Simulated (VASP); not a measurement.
# CuO (Pm-3m) in VASP: a series of runs, part 2 of 2

VASP 6.6.1. The steps go on from the part before.

## Step 4: Single point, r2SCAN+U, collinear spin, ferromagnetic start

Input file INCAR:

```
SYSTEM = CuO
ALGO     = Normal         ! electronic algorithm
EDIFF    = 1E-6           ! SCF threshold, eV
ENCUT    = 520            ! plane-wave cutoff, eV
ISIF     = 2              ! what is computed and relaxed
ISMEAR   = 0              ! smearing method
ISPIN    = 2              ! spin polarisation
LASPH    = .TRUE.         ! aspherical terms in the spheres
LCHARG   = .FALSE.        ! write CHGCAR
LDAU     = .TRUE.         ! DFT+U
LDAUJ    = 0 0          
LDAUL    = 2 -1           ! shell
LDAUPRINT= 1            
LDAUTYPE = 2            
LDAUU    = 7 0            ! U, eV
LMAXMIX  = 4              ! l up to which the mixer works
LMIXTAU  = .TRUE.       
LORBIT   = 11             ! projections on sites
LREAL    = .FALSE.        ! projectors in reciprocal space
LWAVE    = .FALSE.        ! write WAVECAR
MAGMOM   = 0.6 0          ! initial moments
METAGGA  = R2SCAN         ! meta-GGA
NELM     = 80             ! most SCF steps
NUPDOWN  = 4              ! fixed moment
PREC     = Accurate       ! precision mode
SIGMA    = 0.05           ! smearing width, eV
```

Input file KPOINTS:

```
k-points
0
G
  7 7 7
  0 0 0
```

Input file POSCAR:

```
CuO
1.0
    2.5525506100      0.0000000000      0.0000000000
    0.0000000000      2.5525506100      0.0000000000
    0.0000000000      0.0000000000      2.5525506100
Cu O
1 1
Direct
    0.0000000000      0.0000000000      0.0000000000
    0.5000000000      0.5000000000      0.5000000000
```

Potentials or basis: VASP PAW PBE potentials, release 64 (Cu, O).

On the command line:

```bash
cat potpaw_PBE.64/Cu/POTCAR potpaw_PBE.64/O/POTCAR > POTCAR
mpirun -np 1 vasp_std > vasp.out
```

OUTCAR:

```text
SYSTEM = CuO
   EDIFF = 1E-6
   ENCUT = 520
   ISIF = 2
   ISMEAR = 0
   ISPIN = 2
   LASPH = .TRUE.
   LORBIT = 11
   LREAL = .FALSE.
   METAGGA = R2SCAN
   NELM = 80
   NUPDOWN = 4
   PREC = Accurate

 ion  position               nearest neighbor table
   1  0.000  0.000  0.000-   2 2.21   2 2.21   2 2.21   2 2.21   2 2.21   2 2.21   2 2.21   2 2.21

   2  0.500  0.500  0.500-   1 2.21   1 2.21   1 2.21   1 2.21   1 2.21   1 2.21   1 2.21   1 2.21

  LATTYP: Found a simple cubic cell.
 ALAT       =     2.5525506100

  Lattice vectors:

 A1 = (   2.5525506100,   0.0000000000,   0.0000000000)
 A2 = (   0.0000000000,   2.5525506100,   0.0000000000)
 A3 = (   0.0000000000,   0.0000000000,   2.5525506100)

Analysis of symmetry for initial positions (statically):
=====================================================================
 Subroutine PRICEL returns:
 Original cell was already a primitive cell.

 Routine SETGRP: Setting up the symmetry group for a
 simple cubic supercell.

 Subroutine GETGRP returns: Found 48 space group operations
[... 822 lines left out ...]
     11      17.0560      0.00000
     12      17.0562      0.00000

------------------------ aborting loop because EDIFF is reached ----------------------------------------

  FORCE on cell =-STRESS in cart. coord.  units (eV):
  Direction    XX          YY          ZZ          XY          YZ          ZX
  --------------------------------------------------------------------------------------
  -------------------------------------------------------------------------------------
  Total       12.0126528     12.0126528     12.0126528     -0.0000000     -0.0000000     -0.0000000
  in kB     1157.2479558   1157.2479558   1157.2479558     -0.0000000     -0.0000000     -0.0000000
  external PRESSURE =    1157.2479558 kB  Pullay stress =       0.0000000 kB

 VOLUME and BASIS-vectors are now :
 -----------------------------------------------------------------------------
  energy-cutoff  :      520.00
  volume of cell :       16.63
      direct lattice vectors                 reciprocal lattice vectors
     2.552550610  0.000000000  0.000000000     0.391765004  0.000000000  0.000000000
     0.000000000  2.552550610  0.000000000     0.000000000  0.391765004  0.000000000
     0.000000000  0.000000000  2.552550610     0.000000000  0.000000000  0.391765004

 POSITION                                       TOTAL-FORCE (eV/Angst)
 -----------------------------------------------------------------------------------
      0.00000      0.00000      0.00000         0.000000      0.000000      0.000000
      1.27628      1.27628      1.27628         0.000000      0.000000      0.000000
 -----------------------------------------------------------------------------------
    total drift:                                0.000000      0.000000      0.000000

  FREE ENERGIE OF THE ION-ELECTRON SYSTEM (eV)
  ---------------------------------------------------
  free  energy   TOTEN  =        -2.1530927019 eV

  energy  without entropy=       -2.1476838311  energy(sigma->0) =       -2.15038827

 total charge

# of ion       s       p       d       tot
------------------------------------------
    1        0.659   0.584   8.800  10.043
    2        1.638   3.126   0.000   4.765
--------------------------------------------------
tot          2.298   3.710   8.800  14.808

 magnetization (x)

# of ion       s       p       d       tot
------------------------------------------
    1        0.416   0.357   1.136   1.909
    2        0.097   1.455   0.000   1.552
--------------------------------------------------
tot          0.513   1.812   1.136   3.461
```

OSZICAR:

```text
N       E                     dE             d eps       ncg     rms          rms(c)
DAV:   1     0.115207514208E+03    0.11521E+03   -0.91979E+03  1024   0.235E+03
DAV:   2     0.174212883522E+01   -0.11347E+03   -0.10857E+03  1020   0.373E+02
DAV:   3    -0.761359244666E+01   -0.93557E+01   -0.89090E+01  1104   0.114E+02
DAV:   4    -0.776846205052E+01   -0.15487E+00   -0.15460E+00  1024   0.142E+01
DAV:   5    -0.777014010592E+01   -0.16781E-02   -0.16780E-02  1088   0.155E+00    0.253E+01
DAV:   6    -0.636405755922E+01    0.14061E+01   -0.12482E+02  1052   0.342E+02    0.309E+01
DAV:   7    -0.263282686702E+01    0.37312E+01   -0.18221E+01  1120   0.145E+02    0.905E+00
DAV:   8    -0.185994267166E+01    0.77288E+00   -0.59220E+00  1292   0.510E+01    0.147E+00
DAV:   9    -0.206774051290E+01   -0.20780E+00   -0.79174E-01  1316   0.148E+01    0.238E+00
DAV:  10    -0.212015480758E+01   -0.52414E-01   -0.38010E-01  1104   0.243E+01    0.163E+00
DAV:  11    -0.214012852336E+01   -0.19974E-01   -0.30815E-01  1356   0.133E+01    0.120E+00
DAV:  12    -0.215344698943E+01   -0.13318E-01   -0.17732E-01  1416   0.658E+00    0.546E-01
DAV:  13    -0.215352139461E+01   -0.74405E-04   -0.23943E-03  1328   0.135E+00    0.477E-01
DAV:  14    -0.215298431260E+01    0.53708E-03   -0.10186E-02  1368   0.242E+00    0.620E-02
DAV:  15    -0.215307942859E+01   -0.95116E-04   -0.24582E-04  1152   0.403E-01    0.463E-02
DAV:  16    -0.215309017564E+01   -0.10747E-04   -0.64003E-05  1264   0.344E-01    0.148E-02
DAV:  17    -0.215309299820E+01   -0.28226E-05   -0.21934E-05  1360   0.182E-01    0.529E-03
DAV:  18    -0.215309270189E+01    0.29630E-06   -0.25345E-06   752   0.614E-02
   1 F= -.21530927E+01 E0= -.21503883E+01  d E =-.540887E-02  mag=     4.0000
```

stdout:

```text
POSCAR found type information on POSCAR CuO
 POSCAR found :  2 types and       2 ions
 scaLAPACK will be used
 -----------------------------------------------------------------------------
|                                                                             |
[... 28 lines left out ...]
|     molecular-dynamics runs (even for insulators or semiconductors),        |
|     since the presence of unoccupied bands improves wavefunction            |
|     prediction and helps to suppress 'band-crossings'.                      |
|                                                                             |
 -----------------------------------------------------------------------------
```

Run time: 20 s. Hardware: 1 thread of Intel Xeon 6975P-C (Granite Rapids), shared host; peak memory 0.13 GiB.

What came out:

```yaml
Free_energy: -2.1531 eV
Pressure: 115.7 GPa
Net_moment: 4.00 μB per cell
Site_moments: Cu +1.91; O +1.55 μB
Valence_electrons_inside_the_program's_atomic_spheres: Cu 10.04; O 4.76
```

Eigenvalues of the final occupation matrices:
| site | spin | trace | eigenvalues |
| --- | --- | --- | --- |
| site 1 d | 1 | 4.98 | 0.99 0.99 1.00 1.00 1.00 |
| site 1 d | 2 | 3.84 | 0.63 0.63 0.63 0.97 0.97 |

Caveat: the moment is held away from its start; the pressure on the cell as given is tens of GPa; the PAW data sets were made with another functional, which shifts forces and pressure a little; the total moment is fixed, so each spin has its own Fermi level; a cell with one magnetic atom can't hold antiferromagnetic order, which such compounds often take.

## Step 5: Single point, r2SCAN+U, collinear spin, ferromagnetic start

Input file INCAR:

```
ALGO = Normal
EDIFF = 1E-7
ENCUT = 520
ISIF = 2
ISMEAR = 0
ISPIN = 2
LASPH = True
LCHARG = True
LDAU = True
LDAUJ = 0 0
LDAUL = 2 -1
LDAUPRINT = 1
LDAUTYPE = 2
LDAUU = 4 0
LELF = True
LMAXMIX = 4
LMIXTAU = True
LORBIT = 11
LREAL = False
LVHAR = True
LWAVE = False
MAGMOM = 0.6 0
METAGGA = R2SCAN
NELM = 80
PREC = Accurate
SIGMA = 0.05
```

Input file KPOINTS:

```
k-points
0
Gamma
  7 7 7
```

POSCAR is that of step 4.

On the command line:

```bash
cat potpaw_PBE.64/Cu/POTCAR potpaw_PBE.64/O/POTCAR > POTCAR
mpirun -np 1 vasp_std > vasp.out
```

Run time: 20 s. Hardware: 1 thread of Intel Xeon 6975P-C (Granite Rapids), shared host; peak memory 0.14 GiB.

Results (log left out):

- Free energy: -15.7929 eV
- Pressure: 10.9 GPa
- Band gap on the k mesh: none (metal or under the smearing width)
- Net moment: 1.00 μB per cell
- Site moments: Cu +0.40; O +0.57 μB
- Valence electrons inside the program's atomic spheres: Cu 9.96; O 4.93

Levels at points of the mesh, in eV from the Fermi level:
Spin up:
| k point | band 6 | band 7 | band 8 | band 9 | band 10 | band 11 | band 12 |
| --- | --- | --- | --- | --- | --- | --- | --- |
| (0.00, 0.00, 0.00) | -3.12 | -2.80 | -2.80 | -2.80 | 2.05 | 16.68 | 16.68 |
Spin down:
| k point | band 4 | band 5 | band 6 | band 7 | band 8 | band 9 | band 10 | band 11 | band 12 |
| --- | --- | --- | --- | --- | --- | --- | --- | --- | --- |
| (0.00, 0.00, 0.00) | -1.66 | -1.66 | -1.66 | -1.45 | -1.45 | -1.45 | 2.41 | 16.78 | 16.78 |

Eigenvalues of the final occupation matrices:
```tsv
site	spin	trace	eigenvalues
site 1 d	1	4.90	0.96 0.96 0.99 0.99 0.99
site 1 d	2	4.46	0.85 0.85 0.85 0.96 0.96
```

Caveat: the PAW data sets were made with another functional, which shifts forces and pressure a little; a cell with one magnetic atom can't hold antiferromagnetic order, which such compounds often take. The state reached can hang on the start; a lower one may exist.

## Step 6: Single point, r2SCAN+U, collinear spin, antiferromagnetic start

This run uses another cell than the first one: it holds 4 atoms, not 2.

Input file INCAR:

```
ALGO     = Normal         # electronic algorithm
EDIFF    = 1E-6           # SCF threshold, eV
ENCUT    = 520            # plane-wave cutoff, eV
ISIF     = 2              # what is computed and relaxed
ISMEAR   = 0              # smearing method
ISPIN    = 2              # spin polarisation
LASPH    = True           # aspherical terms in the spheres
LCHARG   = True           # write CHGCAR
LDAU     = True           # DFT+U
LDAUJ    = 0 0          
LDAUL    = 2 -1           # shell
LDAUPRINT= 1            
LDAUTYPE = 2            
LDAUU    = 4 0            # U, eV
LELF     = True           # ELF
LMAXMIX  = 4              # l up to which the mixer works
LMIXTAU  = True         
LORBIT   = 11             # projections on sites
LREAL    = False          # projectors in reciprocal space
LVHAR    = True         
LWAVE    = False          # write WAVECAR
MAGMOM   = 0.6 -0.6 0 0   # initial moments
METAGGA  = R2SCAN         # meta-GGA
NBANDS   = 29             # bands
NELM     = 60             # most SCF steps
PREC     = Accurate       # precision mode
SIGMA    = 0.05           # smearing width, eV
```

Input file KPOINTS:

```
k-points
0
Gamma
  6 6 6
```

Input file POSCAR:

```
CuO
1.0
    0.0000000000      2.5525506100      2.5525506100
    2.5525506100      0.0000000000      2.5525506100
    2.5525506100      2.5525506100      0.0000000000
Cu O
2 2
Direct
    0.0000000000      0.0000000000      0.0000000000
    0.5000000000      0.5000000000      0.5000000000
    0.2500000000      0.2500000000      0.2500000000
    0.7500000000      0.7500000000      0.7500000000
```

Potentials or basis: VASP PAW PBE potentials, release 64 (Cu, O).

On the command line:

```bash
cat potpaw_PBE.64/Cu/POTCAR potpaw_PBE.64/O/POTCAR > POTCAR
mpirun -np 1 vasp_std > vasp.out
```

It took 86 s on 1 thread of Intel Xeon 6975P-C (Granite Rapids), shared host; peak memory 0.18 GiB.

It converged, with:

| Item | Value |
| --- | --- |
| Free energy | -31.1743 eV |
| Pressure | 8.9 GPa |
| Band gap on the k mesh | none (metal or under the smearing width) |
| Net moment | 0.00 μB per cell |
| Valence electrons inside the program's atomic spheres | Cu 9.95; O 4.93 |

Levels at points of the mesh, in eV from the Fermi level:
Spin up:
| k point | band 14 | band 15 | band 16 | band 17 | band 18 | band 19 | band 20 | band 21 |
| --- | --- | --- | --- | --- | --- | --- | --- | --- |
| (0.00, 0.00, 0.00) | -1.90 | -1.90 | 0.24 | 0.24 | 0.24 | 2.46 | 8.55 | 8.55 |
| (0.50, 0.00, 0.00) | -2.37 | -0.67 | -0.67 | -0.67 | -0.67 | 7.57 | 7.57 | 13.97 |
| (0.50, 0.50, 0.00) | -1.94 | -1.80 | -0.86 | 0.47 | 0.47 | 6.66 | 8.37 | 9.95 |
Spin down:
| k point | band 15 | band 16 | band 17 | band 18 | band 19 | band 20 |
| --- | --- | --- | --- | --- | --- | --- |
| (0.00, 0.00, 0.00) | -1.90 | 0.24 | 0.24 | 0.24 | 2.46 | 8.55 |
| (0.50, 0.00, 0.00) | -0.67 | -0.67 | -0.67 | -0.67 | 7.57 | 7.57 |
| (0.50, 0.50, 0.00) | -1.80 | -0.86 | 0.47 | 0.47 | 6.66 | 8.37 |

Eigenvalues of the final occupation matrices:
```tsv
site	spin	trace	eigenvalues
site 1 d	1	4.68	0.92 0.92 0.92 0.96 0.96
site 1 d	2	4.68	0.92 0.92 0.92 0.96 0.96
site 2 d	1	4.68	0.92 0.92 0.92 0.96 0.96
site 2 d	2	4.68	0.92 0.92 0.92 0.96 0.96
```

Caveat: the PAW data sets were made with another functional, which shifts forces and pressure a little. The state reached can hang on the start; a lower one may exist.

## Step 7: Overview

| spin | U | fixed moment (μB) | k mesh | supercell matrix | gap on the mesh (eV) | pressure (GPa) | moment (μB) |
| --- | --- | --- | --- | --- | --- | --- | --- |
| collinear, zero start | Cu d U = 7 eV | - | 7 × 7 × 7 | - | none | 5.2 | 0.00 |
| collinear, random start | Cu d U = 7 eV | - | 7 × 7 × 7 | - | none | 7.8 | 1.00 |
| collinear, ferromagnetic start | Cu d U = 7 eV | 4 | 7 × 7 × 7 | - | - | 115.7 | 4.00 |
| collinear, ferromagnetic start | Cu d U = 4 eV | - | 7 × 7 × 7 | - | none | 10.9 | 1.00 |
| collinear, antiferromagnetic start | Cu d U = 4 eV | - | 6 × 6 × 6 | [0, 1, 1, 1, 0, 1, 1, 1, 0] | none | 8.9 | 0.00 |

Alike in all rows: task single point; level r2SCAN+U; potentials or basis VASP PAW PBE potentials, release 64 (Cu, O); cell as given; cutoff (eV) 520; smearing gaussian 0.05 eV.

Every run on the cell as given and a fine mesh finds a metal.

Caveats: the PAW data sets were made with another functional, which shifts forces and pressure a little; a cell with one magnetic atom can't hold antiferromagnetic order, which such compounds often take (some runs); the moment is held away from its start (some runs); the pressure on the cell as given is tens of GPa (some runs); the total moment is fixed, so each spin has its own Fermi level (some runs).

Total energies depend on the potentials used, so only differences within one code and one set of settings carry meaning.
